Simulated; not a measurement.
The elements of this relaxed trial crystal are hidden behind letters.

```
lattice vectors (Å)
   6.7245    0.0000    0.0000
  -3.3623    5.8236    0.0000
   0.0000    0.0000    6.1961
fractional positions
X 0.0000 0.0000 0.0000
X 0.0000 0.0000 0.5000
Z 0.3333 0.6667 0.7500
Z 0.6667 0.3333 0.2500
Q 0.8275 0.6550 0.7500
Q 0.3450 0.1725 0.7500
Q 0.8275 0.1725 0.7500
Q 0.1725 0.3450 0.2500
Q 0.6550 0.8275 0.2500
Q 0.1725 0.8275 0.2500
```

The calculation used an electronic-structure code, DFT PBE, scalar-relativistic, plane waves, PAW. Plane waves to 420 eV, a 6×6×6 mesh through Γ for the 10-atom cell and 0.01 eV Gaussian smearing; no spin polarisation.

```
Space group                               : P6_3/mmc (No. 194)
Conventional cell                         : a = 6.725 Å, c = 6.196 Å
Volume per atom                           : 24.26 Å³
Density                                   : 6.60 g/cm³
Energy over the elements                  : −0.916 eV/atom
Gap on the 6×6×6 mesh of the 10-atom cell : 0.09 eV
```

Energies are uncorrected and count from the elements' standard states at the same level.

Task: X is a d-block element of period 6, Z is a p-block element of period 6 and Q is a p-block element of period 3. Which elements are they?

Result: X = Hf, Z = Pb, Q = S, so the formula is HfPbS3, here in the hexagonal perovskite (2H) type. Density times volume gives a mean mass of 6.60 × 24.26/1.6605 = 96.4 u per atom, and this set has 96.4 u. Hf is surrounded by 6 S at 2.54 Å and 2 Hf at 3.10 Å; Pb is surrounded by 6 S at 3.36 Å and 6 S at 3.62 Å; S has 2 Hf at 2.54 Å, 2 S at 3.24 Å, 2 Pb at 3.36 Å, 2 S at 3.48 Å and 2 Pb at 3.62 Å. Other sets within the hints have nearly the same mass, so mass alone doesn't settle it; this one was computed.

These runs have no spin–orbit coupling, which can matter for Hf and Pb. Kohn–Sham gaps at this level usually fall short of measured ones. The missing spin–orbit coupling can work the other way here. Symmetry constrained the relaxation, so the result can be a saddle point.

Wall-clock times with 10 atoms in the input, where recorded: PBE single point, 6.4 s; PBE cell relaxation (2 runs), 36 to 85 s each. They ran on one thread of Intel Xeon 6975P-C (Granite Rapids). Launch command: `dft run input.yaml --threads 1 --pin off --max-ram 2560MiB --backend cpu --events-out ev --progress --plain --runs-dir out`. Each time covers all that its run computed. The hosts were shared with other jobs. The program was a development build.
